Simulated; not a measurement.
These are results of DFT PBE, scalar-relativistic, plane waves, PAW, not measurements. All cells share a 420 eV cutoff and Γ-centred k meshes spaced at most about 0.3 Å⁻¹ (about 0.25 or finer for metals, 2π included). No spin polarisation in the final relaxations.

Temperature and zero-point effects are left out. All come from trial cells, and lower structures may exist.

Task: Order these relaxed structures of As2Se3 by energy, lowest first, with the energy over the lowest of them.
A. Space group P-3m1 (No. 164), trigonal, a = 3.809 Å, c = 10.232 Å. Around As lie 3 Se at 2.64 Å and 3 Se at 2.82 Å; around Se on a site of symmetry -3m lie 6 As at 2.82 Å; Se on a site of symmetry 3m is surrounded by 3 As at 2.64 Å.
B. Space group R32 (No. 155), trigonal, a = 7.642 Å, c = 10.363 Å. Around As lie 3 Se at 2.49 Å and 1 As at 2.89 Å; Se is surrounded by 2 As at 2.49 Å.
C. Space group P4mm (No. 99), tetragonal, a = 4.937 Å, c = 6.065 Å. As on its first site is surrounded by 1 Se at 2.26 Å and 4 Se at 2.66 Å; around As on its second site lie 4 Se at 2.68 Å; Se on a site of symmetry 2mm is surrounded by 4 As at 2.66–2.68 Å; Se on a site of symmetry 4mm is surrounded by 1 As at 2.26 Å.
D. Space group P-4m2 (No. 115), tetragonal, a = 3.682 Å, c = 8.863 Å. As has 6 Se at 2.71–2.78 Å; Se on a site of symmetry 2mm is surrounded by 4 As at 2.78 Å; around Se on a site of symmetry -4m2 lie 4 As at 2.71 Å.

Result: A (0 meV/atom), B (162 meV/atom), D (259 meV/atom), C (291 meV/atom). Forms: A P-3m1; B R32; D P-4m2; C P4mm. Counting Se atoms around As (those within 1.25 times the shortest such distance or 1.15 times the sum of covalent radii, 1.27 where that leaves under three; a plus sign parts nearer from farther groups; a slash parts the counts of unlike sites): A has As 6; B has As 3; D has As 6; C has As 4/1+4.

No dispersion correction is applied, so the spacing and binding between layers, chains or molecules are poorly described (P-3m1, R32, P-4m2, P4mm), and this can change margins and order among such cells. Cells relaxed within their symmetry can be saddle points. The part of the Crystallography Open Database at hand lists As2Se3 in space groups No. 12, 14; no cell shown has one of them. Some structure types and database cells were kept out of the candidates from the start, so a known form may be missing.

Run times: 4 of the runs behind this (PBE cell relaxation; inputs of 5 atoms) took 2.6 to 4.1 min of wall time each, on one thread of Arm Neoverse V2. Launch command: `dft run input.yaml --threads 1 --pin off --max-ram 2560MiB --backend cpu --events-out ev --progress --plain --runs-dir out`. The hosts were shared with other jobs. The program was a development build.
